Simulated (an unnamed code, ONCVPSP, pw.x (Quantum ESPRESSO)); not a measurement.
## What a changed setting does to a pw.x run (fcc Au)

Potential: optimised norm-conserving Vanderbilt (ONCV), ONCVPSP 4.0.1.1 (patched build), PBEsol; core [Kr] 4d10 4f14, reference 5s2 5p6 5d10 6s1; waves: 5s+6s: rc 1.75 bohr, ncon 4, nbas 9, qcut 7.9 1/bohr, 2 projectors; 5p: rc 1.45 bohr, ncon 5, nbas 10, qcut 11.7 1/bohr, 2 projectors, debl 1.8 Ha; 5d: rc 1.60 bohr, ncon 4, nbas 7, qcut 6.7 1/bohr, 2 projectors, debl 2.9 Ha; local part: polynomial inside 0.95 bohr (lpopt 1, dvloc0 6 Ha); core correction: Teter function, fcfact 4, rcfact 1.8. In the p channel the program set the typed energies aside and used -2.198, 0.250 Ha.

The reference run (k-mesh 14³, cutoffs 125/500 Ry, Fermi–Dirac 0.01 Ry, mixing_beta 0.4, conv_thr 1e-9, no spin) gives -2.24 GPa at 17.095 Å³/atom, where all-electron LAPW gives -0.81 GPa. This run, with its own iteration cap, changes smearing to mv.

```
&control
  calculation='scf', prefix='x', pseudo_dir='./', outdir='./tmp', tstress=.true., disk_io='none'
/
&system
  ibrav=0, nat=1, ntyp=1, ecutwfc=125, ecutrho=500, nbnd=18,
  occupations='smearing', smearing='mv', degauss=0.01
/
&electrons
  conv_thr=1e-09, mixing_beta=0.4, electron_maxstep=50
/
ATOMIC_SPECIES
Au 1.0 Au.UPF
CELL_PARAMETERS angstrom
  0.00000000 2.04462203 2.04462203
  2.04462203 0.00000000 2.04462203
  2.04462203 2.04462203 0.00000000
ATOMIC_POSITIONS crystal
Au 0.0000 0.0000 0.0000
K_POINTS automatic
14 14 14 0 0 0
```

```bash
pw.x < Au.scf.in > Au.scf.out
```

Problem. How does the run end?

Solution. It converges in 8 iterations; the free energy moves by +10.1 meV/atom and the pressure by -0.13 GPa. This scheme is built to cancel the term in the square of the width that Fermi–Dirac smearing leaves in the F of a metal.

```
Message from routine setup:
     using ibrav=0 with symmetry is DISCOURAGED, use correct ibrav instead
     lattice parameter (alat)  =       5.4642  a.u.
     unit-cell volume          =     115.3628 (a.u.)^3
     number of electrons       =        19.00
     number of Kohn-Sham states=           18
     kinetic-energy cutoff     =     125.0000  Ry
     charge density cutoff     =     500.0000  Ry
     scf convergence threshold =      1.0E-09
     Exchange-correlation= PBESOL
     number of k points=   104  Marzari-Vanderbilt smearing, width (Ry)=  0.0100
     iteration #  1     ecut=   125.00 Ry     beta= 0.40
     total energy              =    -309.03225920 Ry
     estimated scf accuracy    <       0.07086048 Ry
     iteration #  2     ecut=   125.00 Ry     beta= 0.40
     total energy              =    -309.04454481 Ry
     estimated scf accuracy    <       0.00186762 Ry
     iteration #  3     ecut=   125.00 Ry     beta= 0.40
     total energy              =    -309.04442655 Ry
     estimated scf accuracy    <       0.00057661 Ry
     [... 2 iterations left out ...]
     iteration #  6     ecut=   125.00 Ry     beta= 0.40
     total energy              =    -309.04447036 Ry
     estimated scf accuracy    <          5.5E-09 Ry
     iteration #  7     ecut=   125.00 Ry     beta= 0.40
     total energy              =    -309.04447037 Ry
     estimated scf accuracy    <          5.4E-09 Ry
     iteration #  8     ecut=   125.00 Ry     beta= 0.40
     the Fermi energy is    20.3435 ev
!    total energy              =    -309.04447037 Ry
     estimated scf accuracy    <          2.6E-11 Ry
     smearing contrib. (-TS)   =       0.00014372 Ry
     The total energy is F=E-TS. E is the sum of the following terms:
     one-electron contribution =     -78.44395325 Ry
     hartree contribution      =      51.78316453 Ry
     xc contribution           =     -68.19757955 Ry
     ewald contribution        =    -214.18624582 Ry
     convergence has been achieved in   8 iterations
          total   stress  (Ry/bohr**3)                   (kbar)     P=      -23.72
     Message from routine punch:
     Nothing written, as per user request (disk_io='none')
```

The run took about 1.9 min on one core of a shared host (Neoverse-N1, 64 threads, 124 GiB, load 51).

Quantum ESPRESSO was version 7.5.
